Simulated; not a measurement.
Method: DFT PBE, scalar-relativistic, plane waves, PAW. Settings: cutoff 420 eV, Γ-centred meshes spaced at most about 0.3 Å⁻¹ (2π included), Gaussian smearing. No spin polarisation.

All energies are static (0 K, no zero-point motion).

Two relaxed structures of Si3GeC4:

1. Space group P3m1 (No. 156), trigonal, a = 3.131 Å, c = 10.292 Å. Si on its first site is surrounded by 4 C at 1.91 Å; around Si on its second site lie 4 C at 1.90–1.91 Å; around Si on its third site lie 4 C at 1.91 Å; Ge is surrounded by 4 C at 1.94–2.01 Å; around C on its first site lie 4 Si at 1.91 Å; 3 more sites not described.

2. Space group P-4m2 (No. 115), tetragonal, a = 3.137 Å, c = 8.867 Å. Around Si on a site of symmetry 2mm lie 4 C at 1.90–1.91 Å; Si on a site of symmetry -4m2 has 4 C at 1.91 Å; around Ge lie 4 C at 1.97 Å; C on its first site is surrounded by 2 Si at 1.90 Å and 2 Ge at 1.97 Å; around C on its second site lie 4 Si at 1.91 Å.

**Question.** Which would you expect to be lower, and how large is the difference?

**Answer.** Cell 2 is lower, by 9 meV/atom. Cell 1 has Si and Ge ordered on wurtzite sites, space group P3m1 (No. 156), 10.9 Å³/atom and a gap of 2.23 eV on its mesh; cell 2 has Si and Ge ordered on zinc blende sites, space group P-4m2 (No. 115), 10.9 Å³/atom and a gap of 1.42 eV. Both come from invented guesses.

Kohn–Sham gaps at this level usually fall short of measured ones. Cells relaxed within their symmetry can be saddle points.
